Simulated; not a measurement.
```
CELL_PARAMETERS angstrom
0.00000 2.54840 2.54840
2.54840 0.00000 2.54840
2.54840 2.54840 0.00000
ATOMIC_POSITIONS crystal
Ba 0.00000 0.00000 0.00000
O 0.50000 0.50000 0.50000
```

| Quantity | Value |
| --- | --- |
| orbitals | PBE |
| datasets | hard PAW set made for 700 eV |
| k mesh | 4×4×4 |
| empty bands | 213 |
| response cutoff | 200 eV |
| wave cutoff | 700 eV |
| frequencies | plasmon pole, fitted at 0 and 18.26i eV |
| q → 0 term | analytic weight of Carrier, Rohra and Görling |
| band sums | cut at the band count |
| spin-orbit coupling | off |

Program: an electronic-structure code. The Kohn-Sham gap (direct at k = (0, -0.5, -0.5)) is 0.82 eV.

(1) Estimate the linearised G0W0 gap between these edges.

Results:

(1) 1.83 eV, a change of +1.01 eV. The valence edge moves by -0.59 eV (Z = 0.78) and the conduction edge by +0.42 eV (Z = 0.85).

The cell is a model at fixed atoms and needn't be the relaxed known crystal. Points k are given in fractions of the reciprocal vectors. The mesh is coarse, so these are values at the stated settings, not converged ones. Band sums or response are cut, so the gap isn't at its basis limit. The gap is read on the mesh, and the crystal's band edges can lie off it.
